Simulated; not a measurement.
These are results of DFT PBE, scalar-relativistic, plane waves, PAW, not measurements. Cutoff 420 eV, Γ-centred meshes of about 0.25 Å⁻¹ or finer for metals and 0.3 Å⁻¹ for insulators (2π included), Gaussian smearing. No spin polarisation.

These are static total energies at zero pressure.

Compare these two cells of Nb2PdS5, each relaxed at this level.

A.

Space group Cmcm (No. 63). a = 3.477 Å, b = 13.758 Å, c = 15.490 Å, α = 90.00°, β = 90.00°, γ = 90.00°
| atom | site | symmetry | x | y | z |
| --- | --- | --- | --- | --- | --- |
| Nb | 8f | m.. | 0.0000 | 0.2149 | 0.1071 |
| Pd | 4c | m2m | 0.5000 | 0.1785 | 0.2500 |
| S | 8f | m.. | 0.5000 | 0.0882 | 0.3818 |
| S | 4c | m2m | 0.0000 | 0.2992 | 0.2500 |
| S | 8f | m.. | 0.5000 | 0.3322 | 0.0544 |

B.

Space group C2/m (No. 12). a = 12.559 Å, b = 3.304 Å, c = 15.755 Å, α = 90.00°, β = 107.62°, γ = 90.00°
```tsv
atom	site	symmetry	x	y	z
Nb	4i	m	0.9305	0.5000	0.8182
Nb	4i	m	0.8552	0.0000	0.6243
Pd	2c	2/m	0.0000	0.0000	0.5000
Pd	2a	2/m	0.0000	0.0000	0.0000
S	4i	m	0.8533	0.5000	0.4964
S	4i	m	0.6691	0.5000	0.1166
S	4i	m	0.9207	0.0000	0.1173
S	4i	m	0.7433	0.0000	0.3083
S	4i	m	0.0057	0.5000	0.6905
```

Task: Which form is favoured at zero pressure, and by what margin per atom?

Result: B is lower, by 74 meV/atom. A has space group Cmcm (No. 63), 23.2 Å³/atom and no gap on its mesh; B has space group C2/m (No. 12), 19.5 Å³/atom and no gap. Counting S atoms around Nb and Pd (those within 1.25 times the shortest such distance or 1.15 times the sum of covalent radii, 1.27 where that leaves under three; a slash parts the counts of unlike sites), A has Nb 6, Pd 4 and B has Nb 6/7, Pd 4. Both come from trial cells of a structure search.

No dispersion correction is applied, so the spacing and binding between layers, chains or molecules are poorly described (Cmcm), and this can change margins and order among such cells. The zero gap of Cmcm, C2/m may come from the functional, which often closes small gaps, or the cell may be a true semimetal. Trial moments fell under 0.15 μB along the way in Cmcm; another start might hold them. Cells relaxed within their symmetry can be saddle points.

Wall times with 16 atoms in the input, where recorded: PBE single point (2 runs), 2 min each on one thread; PBE cell relaxation (2 runs), 69 s to 17 min each on 1 to 4 threads. They ran on Arm Neoverse V2. Launch command of the longest: `dft run input.yaml --threads 1 --pin off --max-ram 2560MiB --backend cpu --events-out ev --progress --plain --runs-dir out`. This isn't a like-for-like benchmark. The hosts were shared with other jobs. The program was a development build.
